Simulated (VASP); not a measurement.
# ZnS (P6_3mc) in VASP: notebook

The runs below take ZnS through single point, with r2SCAN.

All numbers are computed with VASP 6.6.1; they aren't measurements. Logs are shortened: lines on timing, memory, paths and dates and some standing lists are left out, and cuts for length are marked.

**The experiment to reproduce.**

From a printed reference work, monograph, for a bulk crystal of ZnS at 4 K: band gap 3.911 eV (direct).

The results are compared with them further down.

### Step 1. The cell of the first run

It takes space group P6_3mc (No. 186, hexagonal). The conventional cell has a = 3.807 Å, b = 3.807 Å, c = 6.248 Å, α = 90.00°, β = 90.00°, γ = 120.00°. Within 3.1 Å of Zn (site symmetry 3m) lie 4 S at 2.33 to 2.34 Å. S (site symmetry 3m) has 4 Zn at 2.33 to 2.34 Å within 3.1 Å.

### Step 2. Single point, r2SCAN

POSCAR

```
ZnS
1.0
    3.8071395307      0.0000000029      0.0000000000
   -1.9035697679      3.2970795479      0.0000000000
    0.0000000000      0.0000000000      6.2477592900
Zn S
2 2
Direct
    0.3333333333      0.6666666667      0.0053942600
    0.6666666667      0.3333333333      0.5053942600
    0.3333333333      0.6666666667      0.3796057400
    0.6666666667      0.3333333333      0.8796057400
```

INCAR.step1

```
SYSTEM = ZnS
PREC = Accurate
ENCUT = 520
ISMEAR = -1
SIGMA = 0.02
LREAL = .False.
LASPH = .True.
NELM = 100
NBANDS = 26
GGA = PE
ALGO = Normal
EDIFF = 1E-4
LWAVE = .True.
LCHARG = .False.
```

INCAR.step2

```
SYSTEM = ZnS
PREC = Accurate
ENCUT = 520
EDIFF = 1E-7
ISMEAR = -1
SIGMA = 0.02
LREAL = .False.
LASPH = .True.
NELM = 100
ALGO = Normal
ISIF = 2
LWAVE = .False.
LCHARG = .False.
METAGGA = R2SCAN
LMIXTAU = .True.
NBANDS = 26
ISTART = 1
```

KPOINTS

```
Automatic mesh
0
Gamma
  12 12 6
  0 0 0
```

Potentials or basis: VASP PAW PBE potentials, release 64 (Zn, S).

Command:

```console
cat potpaw_PBE.64/Zn/POTCAR potpaw_PBE.64/S/POTCAR > POTCAR
cp INCAR.step1 INCAR
mpirun -np 1 vasp_std > vasp.out
cp INCAR.step2 INCAR
mpirun -np 1 vasp_std > vasp.out
```

OUTCAR:

```text
SYSTEM = ZnS
   PREC = Accurate
   ENCUT = 520
   EDIFF = 1E-7
   ISMEAR = -1
   LREAL = .False.
   LASPH = .True.
   NELM = 100
   ISIF = 2
   METAGGA = R2SCAN
   ISTART = 1

 ion  position               nearest neighbor table
   1  0.333  0.667  0.005-   4 2.33   4 2.33   4 2.33   3 2.34
   2  0.667  0.333  0.505-   3 2.33   3 2.33   3 2.33   4 2.34
   3  0.333  0.667  0.380-   2 2.33   2 2.33   2 2.33   1 2.34
   4  0.667  0.333  0.880-   1 2.33   1 2.33   1 2.33   2 2.34

  LATTYP: Found a hexagonal cell.
 ALAT       =     3.8071395307
 C/A-ratio  =     1.6410639115

  Lattice vectors:

 A1 = (   3.8071395307,   0.0000000029,   0.0000000000)
 A2 = (  -1.9035697679,   3.2970795479,   0.0000000000)
 A3 = (   0.0000000000,   0.0000000000,   6.2477592900)

Analysis of symmetry for initial positions (statically):
=====================================================================
 Subroutine PRICEL returns:
 Original cell was already a primitive cell.

 Routine SETGRP: Setting up the symmetry group for a
 hexagonal supercell.

 Subroutine GETGRP returns: Found 12 space group operations
 (whereof  6 operations were pure point group operations)
 out of a pool of 24 trial point group operations.

The static configuration has the point symmetry C_3v.
 The point group associated with its full space group is C_6v.

Analysis of symmetry for dynamics (positions and initial velocities):
=====================================================================
 Subroutine PRICEL returns:
 Original cell was already a primitive cell.

 Routine SETGRP: Setting up the symmetry group for a
 hexagonal supercell.

 Subroutine GETGRP returns: Found 12 space group operations
 (whereof  6 operations were pure point group operations)
 out of a pool of 24 trial point group operations.

The dynamic configuration has the point symmetry C_3v.
 The point group associated with its full space group is C_6v.

 Subroutine INISYM returns: Found 12 space group operations
 (whereof  6 operations are pure point group operations),
 and found     1 'primitive' translations

----------------------------------------------------------------------------------------

                                     Primitive cell

  volume of cell :      78.4246

  direct lattice vectors                    reciprocal lattice vectors
     3.807139531  0.000000003  0.000000000     0.262664394  0.151649359  0.000000000
    -1.903569768  3.297079548  0.000000000    -0.000000000  0.303298718  0.000000000
     0.000000000  0.000000000  6.247759290     0.000000000  0.000000000  0.160057383

  length of vectors
     3.807139531  3.807139531  6.247759290     0.303298718  0.303298718  0.160057383

  position of ions in fractional coordinates (direct lattice)
     0.333333333  0.666666667  0.005394260
     0.666666667  0.333333333  0.505394260
     0.333333333  0.666666667  0.379605740
     0.666666667  0.333333333  0.879605740

  ion indices of the primitive-cell ions
   primitive index   ion index
                 1           1
                 2           2
                 3           3
                 4           4

----------------------------------------------------------------------------------------

 KPOINTS: Automatic mesh

Automatic generation of k-mesh.
 Grid dimensions read from file:
 generate k-points for:   12   12    6

 Generating k-lattice:

  Cartesian coordinates                     Fractional coordinates (reciprocal lattice)
     0.021888700  0.012637447  0.000000000     0.083333333  0.000000000  0.000000000
    -0.000000000  0.025274893  0.000000000    -0.000000000  0.083333333  0.000000000
     0.000000000  0.000000000  0.026676230     0.000000000  0.000000000  0.166666667

  Length of vectors
     0.025274893  0.025274893  0.026676230

  Shift w.r.t. Gamma in fractional coordinates (k-lattice)
     0.000000000  0.000000000  0.000000000

 Subroutine IBZKPT returns following result:
 ===========================================

 Found     76 irreducible k-points:

 Following reciprocal coordinates:
            Coordinates               Weight
  0.000000  0.000000  0.000000      1.000000
  0.083333  0.000000  0.000000      6.000000
  0.166667  0.000000  0.000000      6.000000
  0.250000  0.000000  0.000000      6.000000
  0.333333  0.000000  0.000000      6.000000
  0.416667  0.000000  0.000000      6.000000
[... 16 lines left out ...]
  0.250000  0.000000  0.166667     12.000000
  0.333333  0.000000  0.166667     12.000000
 [... further k-points ...]
   k-points           NKPTS =     76   k-points in BZ     NKDIM =     76   number of bands    NBANDS=     26
   number of dos      NEDOS =    301   number of ions     NIONS =      4
   total plane-waves  NPLWV =  37632
   dimension x,y,z NGX =    28 NGY =   28 NGZ =   48
   dimension x,y,z NGXF=    56 NGYF=   56 NGZF=   96
   ions per type =               2   2
   NGX,Y,Z   is equivalent  to a cutoff of  12.23, 12.23, 12.77 a.u.
   NGXF,Y,Z  is equivalent  to a cutoff of  24.45, 24.45, 25.54 a.u.
 SYSTEM =  ZnS
   PREC   = accura    normal or accurate (medium, high low for compatibility)
   ISTART =      1    job   : 0-new  1-cont  2-samecut
   ICHARG =      0    charge: 1-file 2-atom 10-const
   ISPIN  =      1    spin polarized calculation?
   LNONCOLLINEAR =      F non collinear calculations
   LSORBIT =      F    spin-orbit coupling
   LASPH  =      T    aspherical Exc in radial PAW
   ENCUT  =  520.0 eV  38.22 Ry    6.18 a.u.   7.08  7.08 11.62*2*pi/ulx,y,z
   NELM   =    100;   NELMIN=  2; NELMDL=  0     # of ELM steps
   EDIFF  = 0.1E-06   stopping-criterion for ELM
   LREAL  =      F    real-space projection
   EDIFFG = 0.1E-05   stopping-criterion for IOM
   NSW    =      0    number of steps for IOM
   IBRION =     -1    ionic relax: 0-MD 1-quasi-New 2-CG
   NFREE  =      0    steps in history (QN), initial steepest desc. (CG)
   ISIF   =      2    stress and relaxation
   ISYM   =      2    0-nonsym 1-usesym 2-fastsym
   POTIM  = 0.5000    time-step for ionic-motion
   TEBEG  =    0.0;   TEEND  =   0.0 temperature during run
   PSTRESS=    0.0 pullay stress
   NELECT =      36.0000    total number of electrons
   NUPDOWN=      -1.0000    fix difference up-down
   EMIN   =  10.00;   EMAX   =-10.00  energy-range for DOS
   EFERMI =   0.00;   METHOD = LEGACY
   ISMEAR =    -1;   SIGMA  =   0.02  broadening in eV -4-tet -1-fermi 0-gaus
   EFERMI_NEDOS =   21; number of points for ismear=-14 and -15
   IALGO  =     38    algorithm
   IMIX   =      4    mixing-type and parameters
     AMIX     =   0.40;   BMIX     =  1.00
     AMIX_MAG =   1.60;   BMIX_MAG =  1.00
  volume/ion in A,a.u.               =      19.61       132.31
  Fermi-wavevector in a.u.,A,eV,Ry     =   1.262869  2.386476 21.699076  1.594837
  Thomas-Fermi vector in A             =   2.396255
   LORBIT       =      0    0 simple, 1 ext, 2 COOP (PROOUT), +10 PAW based schemes
   METAGGA = R2SCAN    functional components
   LHFCALC =     F    Hartree Fock is set to
   AEXX    =    0.0000 exact exchange contribution
   IVDW    =     0    specifies the selected vdW correction
   LEPSILON=     F    determine dielectric tensor
   LRPA    =     F    only Hartree local field effects (RPA)
 non-spin polarized calculation
  energy-cutoff  :      520.00
  volume of cell :       78.42
 maximum number of plane-waves:      2130
   NGX = 15   NGY = 15   NGZ = 23

 number of electron      35.9999993 magnetization

 Free energy of the ion-electron system (eV)
  ---------------------------------------------------
  ext. energy  EPLUGINS =         0.00000000
  ---------------------------------------------------
  free energy    TOTEN  =       -37.72376639 eV

  energy without entropy =      -37.72376639  energy(sigma->0) =      -37.72376639

 E-fermi :   2.2978     XC(G=0): -10.3083

 val. band max:        1.9092852877   @ k =   0.0000   0.0000   0.0000
 cond. band min:       4.6917404341   @ k =   0.0000   0.0000   0.0000
 fundamental gap:      2.7824551464
 Fermi energy:         2.2977572947

 k-point     1 :       0.0000    0.0000    0.0000
  band No.  band energies     occupation
      1     -11.8371      2.00000
      2     -10.8785      2.00000
      3      -4.6222      2.00000
      4      -4.6073      2.00000
      5      -4.6073      2.00000
      6      -4.5162      2.00000
[... 18 lines left out ...]
     25      10.1478      0.00000
     26      11.7676      0.00000

 k-point     2 :       0.0833    0.0000    0.0000
  band No.  band energies     occupation
      1     -11.7884      2.00000
      2     -10.8510      2.00000
      3      -4.6170      2.00000
      4      -4.6050      2.00000
      5      -4.5972      2.00000
      6      -4.5108      2.00000
[... 18 lines left out ...]
     25      10.3729      0.00000
     26      11.4040      0.00000

 k-point     3 :       0.1667    0.0000    0.0000
  band No.  band energies     occupation
      1     -11.6491      2.00000
      2     -10.7766      2.00000
      3      -4.6181      2.00000
      4      -4.5826      2.00000
      5      -4.5710      2.00000
      6      -4.4896      2.00000
[... 18 lines left out ...]
     25      10.6552      0.00000
     26      10.9948      0.00000

 k-point     4 :       0.2500    0.0000    0.0000
  band No.  band energies     occupation
      1     -11.4400      2.00000
      2     -10.6791      2.00000
      3      -4.6151      2.00000
      4      -4.5527      2.00000
      5      -4.5390      2.00000
      6      -4.4403      2.00000
[... 18 lines left out ...]
     25      11.0257      0.00000
     26      11.3265      0.00000
[... 496 lines left out ...]
      1     -11.5978      2.00000
      2     -10.8437      2.00000
      3      -4.6251      2.00000
      4      -4.5768      2.00000
      5      -4.5653      2.00000
      6      -4.4994      2.00000
[... 18 lines left out ...]
     25      10.7977      0.00000
     26      10.9434      0.00000

 k-point    23 :       0.2500    0.0000    0.1667
  band No.  band energies     occupation
      1     -11.3938      2.00000
      2     -10.7354      2.00000
      3      -4.6218      2.00000
      4      -4.5534      2.00000
      5      -4.5313      2.00000
      6      -4.4483      2.00000
[... 18 lines left out ...]
     25      11.1152      0.00000
     26      11.6370      0.00000

 k-point    24 :       0.3333    0.0000    0.1667
  band No.  band energies     occupation
      1     -11.1601      2.00000
      2     -10.6366      2.00000
      3      -4.6084      2.00000
      4      -4.5217      2.00000
      5      -4.5026      2.00000
      6      -4.3640      2.00000
[... 18 lines left out ...]
     25      11.2975      0.00000
     26      12.3989      0.00000

 [... further k-points ...]

------------------------ aborting loop because EDIFF is reached ----------------------------------------

  FORCE on cell =-STRESS in cart. coord.  units (eV):
  Direction    XX          YY          ZZ          XY          YZ          ZX
  --------------------------------------------------------------------------------------
  -------------------------------------------------------------------------------------
  Total       -0.0108529     -0.0108529     -0.0269647      0.0000000     -0.0000000      0.0000000
  in kB       -0.2217191     -0.2217191     -0.5508755      0.0000000     -0.0000000      0.0000000
  external PRESSURE =      -0.3314379 kB  Pullay stress =       0.0000000 kB

 VOLUME and BASIS-vectors are now :
 -----------------------------------------------------------------------------
  energy-cutoff  :      520.00
  volume of cell :       78.42
      direct lattice vectors                 reciprocal lattice vectors
     3.807139531  0.000000003  0.000000000     0.262664394  0.151649359  0.000000000
    -1.903569768  3.297079548  0.000000000    -0.000000000  0.303298718  0.000000000
     0.000000000  0.000000000  6.247759290     0.000000000  0.000000000  0.160057383

 POSITION                                       TOTAL-FORCE (eV/Angst)
 -----------------------------------------------------------------------------------
     -0.00000      2.19805      0.03370         0.000000      0.000000      0.002773
      1.90357      1.09903      3.15758        -0.000000      0.000000      0.002773
     -0.00000      2.19805      2.37169         0.000000     -0.000000     -0.002773
      1.90357      1.09903      5.49556        -0.000000      0.000000     -0.002773
 -----------------------------------------------------------------------------------
    total drift:                               -0.000000      0.000000      0.014747

  FREE ENERGIE OF THE ION-ELECTRON SYSTEM (eV)
  ---------------------------------------------------
  free  energy   TOTEN  =       -37.7237663937 eV

  energy  without entropy=      -37.7237663937  energy(sigma->0) =      -37.72376639
```

Wall time 7.8 min (1 thread of Oxide Virtual Turin-like, shared host); peak memory 0.25 GiB.

What came out:

```yaml
Free_energy: -37.7238 eV
Pressure: 0.0 GPa
Band_gap_on_the_k_mesh: 2.78 eV
```

Forces in eV/Å, atoms in the order of the input:
```
Zn   0.000  0.000  0.003
Zn   0.000  0.000  0.003
S    0.000  0.000 -0.003
S    0.000  0.000 -0.003
```

Caveat: the PAW data sets were made with another functional, which shifts forces and pressure a little.

### Step 3. Single point, r2SCAN

This run uses another cell than the first one, of 20.00 Å³/atom.

POSCAR

```
ZnS
1.0
    3.8323531103      0.0000000029      0.0000000000
   -1.9161765576      3.3189151483      0.0000000000
    0.0000000000      0.0000000000      6.2891363900
Zn S
2 2
Direct
    0.3333333333      0.6666666667      0.0053942600
    0.6666666667      0.3333333333      0.5053942600
    0.3333333333      0.6666666667      0.3796057400
    0.6666666667      0.3333333333      0.8796057400
```

INCAR.step1

```
ALGO = Normal ; EDIFF = 1E-4
ENCUT = 520 ; GGA = PE
ISMEAR = -1 ; LASPH = T
LCHARG = F ; LREAL = F
LWAVE = T ; NBANDS = 26
NELM = 80 ; PREC = Accurate
SIGMA = 0.02
```

INCAR.step2

```
ALGO = Normal ; EDIFF = 1E-6
ENCUT = 520 ; ISIF = 2
ISMEAR = -1 ; ISTART = 1
LASPH = T ; LCHARG = F
LMIXTAU = T ; LREAL = F
LWAVE = F ; METAGGA = R2SCAN
NBANDS = 26 ; NELM = 80
PREC = Accurate ; SIGMA = 0.02
```

KPOINTS

```
k-points
0
Gamma
  12 12 6
```

Potentials or basis: VASP PAW PBE potentials, release 64 (Zn, S).

Command:

```console
cat potpaw_PBE.64/Zn/POTCAR potpaw_PBE.64/S/POTCAR > POTCAR
cp INCAR.step1 INCAR
mpirun -np 1 vasp_std > vasp.out
cp INCAR.step2 INCAR
mpirun -np 1 vasp_std > vasp.out
```

Run time: 9.9 min. Hardware: 1 thread of Oxide Virtual Turin-like, shared host; peak memory 0.26 GiB.

It converged, with:

- Free energy: -37.7155 eV
- Pressure: -1.5 GPa
- Largest force: 0.010 eV/Å
- Band gap on the k mesh: 2.69 eV

Forces on the atoms (eV/Å):
```
Zn   0.000  0.000  0.010
Zn   0.000  0.000  0.010
S    0.000  0.000 -0.010
S    0.000  0.000 -0.010
```

Levels at points of the mesh, in eV from the valence-band top:
```tsv
k point	band 15	band 16	band 17	band 18	band 19	band 20	band 21	band 22
(0.00, 0.00, 0.00)	-0.89	-0.08	0.00	0.00	2.69	3.58	6.82	6.82
(0.50, 0.00, 0.00)	-3.26	-2.23	-1.67	-0.88	4.06	4.72	5.46	7.39
(0.00, 0.00, 0.50)	-0.46	-0.46	-0.46	-0.46	4.05	4.05	7.27	7.27
(0.50, 0.00, 0.50)	-1.63	-1.63	-1.61	-1.61	3.95	3.95	5.67	5.67
```

Caveat: the PAW data sets were made with another functional, which shifts forces and pressure a little. r2SCAN opens gaps a little over a GGA but as a rule still falls short of measured ones.

### Step 4. How close it comes

Step 2. Measured gap of ZnS: 3.911 eV (direct; 4 K; a printed reference work, monograph). This calculation gives 2.78 eV (-1.13 eV). The value is that of r2SCAN on a finite k mesh, which can miss the band edges, without temperature or zero-point motion.
